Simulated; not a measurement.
Method: DFT PBE, scalar-relativistic, plane waves, PAW. Settings: cutoff 420 eV, Γ-centred meshes spaced at most about 0.3 Å⁻¹ (2π included), Gaussian smearing. No spin polarisation in the final relaxations.

Temperature and zero-point effects are left out. All come from trial cells, and lower structures may exist.

**Question.** Which of these relaxed structures of Si2GeO6 is the lowest in energy?
A.

Space group C2 (No. 5). a = 8.805 Å, b = 4.999 Å, c = 5.572 Å, α = 90.00°, β = 90.65°, γ = 90.00°
```csv
atom,site,symmetry,x,y,z
Si,4c,1,0.7325,0.7341,0.1630
Ge,2b,2,0.0000,0.5296,0.5000
O,4c,1,0.7131,0.4356,0.0500
O,4c,1,0.9319,0.3269,0.7327
O,4c,1,0.8573,0.7385,0.3828
```

B.

Space group C222 (No. 21). a = 5.169 Å, b = 9.106 Å, c = 5.695 Å, α = 90.00°, β = 90.00°, γ = 90.00°
```csv
atom,site,symmetry,x,y,z
Si,4k,..2,0.7500,0.2500,0.3361
Ge,2b,222,0.5000,0.0000,0.0000
O,8l,1,0.2083,0.3952,0.8261
O,4h,.2.,0.5000,0.2822,0.5000
```

**Answer.** A. It has space group C2 (No. 5); the next, B, with space group C222 (No. 21), lies 16 meV/atom higher. Counting O atoms around Ge and Si (those within 1.25 times the shortest such distance or 1.15 times the sum of covalent radii), the lowest and the next both have Si 4, Ge 4.

Cells relaxed within their symmetry can be saddle points; a later kick test found a lower structure for Si2GeO6 C222.

Some structure types and database cells were kept out of the candidates from the start, so a known form may be missing.

Cost: of two of the runs behind this (PBE cell relaxation; inputs of 9 atoms), the shorter took 38 s of wall time and the longer 2 min, on one thread of Intel Xeon 6975P-C (Granite Rapids). Launch command: `dft run input.yaml --threads 1 --pin off --max-ram 2560MiB --backend cpu --events-out ev --progress --plain --runs-dir out`. The hosts were shared, so the times are rough. The program was a development build.
